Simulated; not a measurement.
# HgF₂, a known structure type with other elements, at an estimated volume

```yaml
crystal:
  lattice:
    - [0.00000, 2.73417, 2.73417]
    - [2.73417, 0.00000, 2.73417]
    - [2.73417, 2.73417, 0.00000]
  atoms:
    - { symbol: Hg, position: [0.00000, 0.00000, 0.00000] }
    - { symbol: F, position: [0.25000, 0.25000, 0.25000] }
    - { symbol: F, position: [0.75000, 0.75000, 0.75000] }
```

The numbers come from plane-wave PAW DFT: PBE, no spin polarisation, 420 eV, 8×8×8 Γ-centred k points, fermi-dirac occupations (width 0.1 eV). Nothing was relaxed.

(1) What do density and ELF say about some of the short contacts?

(2) What is the character of the valence top and the conduction bottom?

(3) Metal or insulator? Give the gap.

(4) How is the charge shared?

Origin: a known structure type with other elements, at an estimated volume, so it need not be a known compound. Caveats: no spin-orbit coupling, which can shift this gap by tenths of an eV.

## Answers

(1) Hg–F at 2.37 Å: least valence density 0.34 e/Å³ and ELF 0.11 there. F–F at 2.73 Å: least valence density 0.09 e/Å³ and ELF 0.03 there, a closed-shell (ionic or weak) contact. Both are smooth PAW fields, read partly inside the augmentation spheres.

(2) Within 0.7 eV of the edges, the states project mainly on F p (67 %) and Hg d (32 %) below the gap and on Hg s (75 %) above it.

(3) The gap is 0.94 eV, direct at the points sampled.

(4) Bader charges in e: Hg +1.31, F -0.66. In the mean Hg gives up most and F takes most.

Run time: the run behind this (3 atoms in its input) took 17 s of wall time on one thread (processor not recorded). The program was a development build.
